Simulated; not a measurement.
Level of theory: DFT PBE, scalar-relativistic, plane waves, PAW. All cells share a 420 eV cutoff and Γ-centred k meshes spaced about 0.3 Å⁻¹ or finer (0.25 for metals, 2π included). No spin polarisation in the final relaxations.

Temperature and zero-point effects are left out. All come from trial cells, and lower structures may exist.

Question: Order these relaxed structures of LiHf4O3 by energy, lowest first, with the energy over the lowest of them.
A.

```
Li Hf O
1.0
    -1.56760    1.56760   11.14462
     1.56760   -1.56760   11.14462
     1.56760    1.56760  -11.14462
Li Hf O
1 4 3
Cartesian
  0.0000 0.0000 0.0000
  0.0000 0.0000 9.0031
  0.0000 0.0000 13.2862
  0.0000 0.0000 4.4283
  0.0000 0.0000 17.8610
  0.0000 0.0000 20.3685
  0.0000 0.0000 11.1446
  0.0000 0.0000 1.9208
```

B.

```
Li Hf O
1.0
     3.15701    0.00000    0.00000
    -1.57850    2.73405    0.00000
     0.00000    0.00000   13.07143
Li Hf O
1 4 3
Direct
  0.00000 0.00000 0.00000
  0.66667 0.33333 0.61059
  0.33333 0.66667 0.38941
  0.66667 0.33333 0.19936
  0.33333 0.66667 0.80064
  0.00000 0.00000 0.50000
  0.66667 0.33333 0.89986
  0.33333 0.66667 0.10014
```

C.

```
Li Hf O
1.0
    -3.71522    3.71522    2.39274
     3.71522   -3.71522    2.39274
     3.71522    3.71522   -2.39274
Li Hf O
1 4 3
Direct
  0.00000 0.00000 0.00000
  0.58179 0.21588 0.79767
  0.78412 0.58179 0.36592
  0.21588 0.41821 0.63408
  0.41821 0.78412 0.20233
  0.25000 0.75000 0.50000
  0.75000 0.25000 0.50000
  0.50000 0.50000 0.00000
```

Answer: A (0 meV/atom), B (31 meV/atom), C (208 meV/atom). Forms: A I4/mmm; B P-3m1; C I4/m. Counting O atoms around Hf and Li (those within 1.25 times the shortest such distance or 1.15 times the sum of covalent radii, 1.27 where that leaves under three; a plus sign parts nearer from farther groups; the shortest distance is added where it exceeds 1.18 times the sum of covalent radii; a slash parts the counts of unlike sites): A has Li 2+4, Hf 1/5; B has Li 6, Hf 3; C has Li 2 from 2.4 Å, Hf 3.

These runs have no spin–orbit coupling, which can matter for Hf. In I4/mmm, P-3m1, I4/m an odd number of electrons in the primitive cell allows no gap without spin; a larger cell or a magnetic state could open one. A magnetic state wasn't ruled out in cells without spin, among them I4/m. With atoms moved at random, P-3m1 came back. Without a clear test, and held by symmetry: I4/mmm and I4/m. Some candidate types were left out of the draw beforehand, so a known form may be missing.

Cost: 6 of the runs behind this (PBE cell relaxation; inputs of 8 atoms) needed 34 s to 14 min of wall time each (median 2 min), on one thread of Intel Xeon Platinum 8488C (Sapphire Rapids). Launch command: `dft run input.yaml --threads 1 --pin off --max-ram 2560MiB --backend cpu --events-out ev --progress --plain --runs-dir out`. The hosts were shared, so the times are rough. The program was a development build.
